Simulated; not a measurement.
**Charge transition levels of Al started on a Si site next to a Si vacancy in 4H-SiC (k site)**

Supercell of 95 atoms (a = 9.234 Å, b = 10.663 Å, c = 10.076 Å, α = 90.00°, β = 90.00°, γ = 90.00°), the single k point (¼, ¼, ¼) without its symmetry partners, the program with PAW and plane waves, without spin–orbit coupling. Each charge state was relaxed with PBEsol; where several starts ran, each row takes the lowest. The valence top and gap of the host come from its small cell on a dense mesh, with the band extrema sought between the mesh points, lined up by the mean potential. Energies hold the monopole and alignment terms (assumed dielectric constant 9.7) and put the Fermi level at the host's valence top.

PBEsol (host gap 2.12 eV):

| charge | energy less that of q = +2 (eV) | moment (μB) | nearest atoms to the placed atom or the middle of the vacant sites (Å) |
| --- | --- | --- | --- |
| +2* | 0.000 | 0.9 | C 1.95, C 1.96, C 1.97, C 2.01 |
| +1* | -0.661 | 0.0 | C 1.95, C 1.96, C 1.96, C 2.01 |
| 0 | -0.722 | 1.0 | C 1.94, C 1.96, C 1.96, C 2.01 |
| −1 | -0.216 | 2.0 | C 1.94, C 1.96, C 1.97, C 2.01 |

Question: Where do the PBEsol transition levels lie? A level (q/q′) is [E(q′) − E(q)]/(q − q′).

Answer: Among the charges computed, from the valence top: (+2/+1) at -0.66 eV (with a starred state), below the gap; (+1/0) at -0.06 eV (with a starred state), below the gap; (0/−1) at 0.51 eV.

* the charge sits partly or wholly in a band of the host, so this cell can't place a level with this state, and a match or miss with it says little.

A level within a few tenths of an eV of an edge may be shallow, or near the edge only because that functional's gap is too small. A cell of this size at one k point can't place a shallow carrier.

Each state relaxed from few starts and may have missed a lower structure; the structure can change with the charge, also beyond the atoms listed.

The alignment term reaches 0.80 eV here, and the levels are uncertain by a good part of that.

By PBEsol the host's top filled band at this k point lies 0.15 eV below the valence top and its lowest empty band 0.42 eV above the conduction edge. A charge in those bands shifts the levels by as much, and the point-charge term doesn't apply to it.

A level outside the gap means that one of its two charge states isn't stable for a Fermi level in the gap, in this cell.

The one transition that can be read as a defect level is (0/−1) at 0.51 eV, in the lower part of the gap, which makes the pair an acceptor. The Al–C distances barely change between these two charge states, which suggests that the added electron goes mainly to the carbon dangling bonds around the vacancy rather than to Al. This fits simple electron counting: Al has one valence electron fewer than Si and so leaves the vacancy orbitals one electron short, a hole that the acceptor transition fills.

The moment rises from 1.0 to 2.0 μB on going from neutral to −1, so the extra electron enters with parallel spin. The likely reason is that the carbon 2p dangling bonds are compact and overlap weakly across the vacancy, so their splitting is small and exchange favours separate occupation over pairing. The results give no firm support for a donor level in the gap. Since the vacancy orbitals can hold further electrons, more negative states may take over higher in the gap, and the range over which −1 is stable remains open.

Wall time of the runs: PBEsol single point (6 runs), 0.7 to 22 s each on 7 to 8 threads, plus one NVIDIA GB300 GPU for 2 of the runs; PBEsol relaxation (4 runs, 95 atoms), 2.4 to 3.2 min each on 7 threads. They ran on 7 to 8 threads of Arm Neoverse V2 (where recorded), plus one NVIDIA GB300 GPU for 2 of the runs. This isn't a like-for-like benchmark. Some machines were shared, and the program was a development build.
